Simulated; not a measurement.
**Structure search for Pr2SbSe2**

Level of theory: DFT PBE, scalar-relativistic, plane waves, PAW, and for the lanthanide a 4f-in-core norm-conserving potential. Settings: cutoff 660 eV, Γ-centred meshes spaced at most about 0.3 Å⁻¹, and about 0.25 Å⁻¹ or finer for metals (2π included), Gaussian smearing. No spin polarisation.

Formation energies are uncorrected and refer to the elements' standard structures at the same level.

All energies are static (0 K, no zero-point motion). The comparison covers the computed candidates alone. No dispersion correction is applied, so the spacing and binding between layers, chains or molecules are poorly described (P4/mmm at 35.3 Å³/atom), and this can change margins and order among such cells. These runs have no spin–orbit coupling, which can matter for Sb. In P-3m1, P4/mmm at 35.3 Å³/atom, I4/mmm, P4/mmm at 36.5 Å³/atom an odd number of valence electrons (the lanthanide is held trivalent, its 4f shell in the core) allows no gap without spin; another valence of the lanthanide, a larger cell or a magnetic state could open one. The reference form of Se is held partly by dispersion forces, which this level lacks.

Invented guesses were relaxed alike, and ends that match in structure were merged. ΔE counts from the first row. Coordination counts Sb or Se atoms around Pr (for each partner element, those within 1.25 times its shortest distance or 1.15 times the sum of covalent radii, where it is the nearest in units of that sum or under 1.3; a plus sign parts groups by distance over the sum of covalent radii; a slash parts the counts of unlike sites). The ends were matched against large subsets of the Crystallography Open Database and the Materials Project, so a missing match doesn't prove that a structure is unreported.

```csv
#,reached from,type and space group,atoms,Å³/atom,coordination,ΔE (meV/atom),gap on mesh (eV),in databases
1,Li2MnO2 type (P-3m1),P-3m1 (No. 164),5,31.8,Pr 7,0,0.00,no match
2,random cell,P4/mmm (No. 123),5,35.3,Pr 4+4,65,0.00,no match
3,"SmAl2Zn2 type (Fmmm), changed on relaxing",I4/mmm (No. 139),5,29.7,Pr 4+4,84,0.00,no match
4,random cell,P4/mmm (No. 123),5,36.5,Pr 6/12,735,0.00,no match
```

The lowest: Space group P-3m1 (No. 164), trigonal, a = 4.813 Å, c = 7.916 Å. Pr is surrounded by 4 Se at 2.93–3.09 Å and 3 Sb at 3.39 Å; Sb has 6 Pr at 3.39 Å and 6 Se at 4.00 Å; around Se lie 4 Pr at 2.93–3.09 Å, 3 Se at 3.52 Å and 3 Sb at 4.00 Å. Its energy over the elements is −1.36 eV/atom. A negative formation energy is needed for stability but isn't enough: competing phases decide. An observed structure of this formula, if there is one, may be missing.

```cif
data_structure
_symmetry_space_group_name_H-M 'P 1'
_symmetry_Int_Tables_number 1
_cell_length_a 4.8134
_cell_length_b 4.8134
_cell_length_c 7.9159
_cell_angle_alpha 90.000
_cell_angle_beta 90.000
_cell_angle_gamma 120.000
_cell_volume 158.83
loop_
_atom_site_label
_atom_site_type_symbol
_atom_site_fract_x
_atom_site_fract_y
_atom_site_fract_z
_atom_site_occupancy
Pr1 Pr 0.33333 0.66667 0.24610 1
Pr2 Pr 0.66667 0.33333 0.75390 1
Sb1 Sb 0.00000 0.00000 0.00000 1
Se1 Se 0.66667 0.33333 0.36308 1
Se2 Se 0.33333 0.66667 0.63692 1
```

The second: Space group P4/mmm (No. 123), tetragonal, a = 3.773 Å, c = 12.387 Å. Around Pr lie 4 Se at 2.97 Å, 4 Sb at 3.64 Å and 4 Pr at 3.77 Å; Sb is surrounded by 8 Pr at 3.64 Å, 2 Se at 3.77 Å and 4 Sb at 3.77 Å; Se is surrounded by 4 Pr at 2.97 Å, 1 Sb at 3.77 Å and 4 Se at 3.77 Å. Counting Sb or Se atoms around Pr, the first has Pr 7 and the second has Pr 4+4. Cells relaxed within their symmetry can be saddle points.

Space group P4/mmm (No. 123). a = 3.773 Å, b = 3.773 Å, c = 12.387 Å, α = 90.00°, β = 90.00°, γ = 90.00°
| atom | site | symmetry | x | y | z |
| --- | --- | --- | --- | --- | --- |
| Pr | 2h | 4mm | 0.5000 | 0.5000 | 0.8005 |
| Sb | 1a | 4/mmm | 0.0000 | 0.0000 | 0.0000 |
| Se | 2g | 4mm | 0.0000 | 0.0000 | 0.3041 |

Some types were kept out of the candidates beforehand, so the set may lack a known form.

The lanthanide is trivalent by construction, without f bands, f moments or other valences. The reference runs of the other elements, and any phases without the lanthanide, used 420 eV, which shifts energies against them by under 10 meV/atom. The lanthanide's reference is the lowest of its hcp, dhcp and fcc cells.
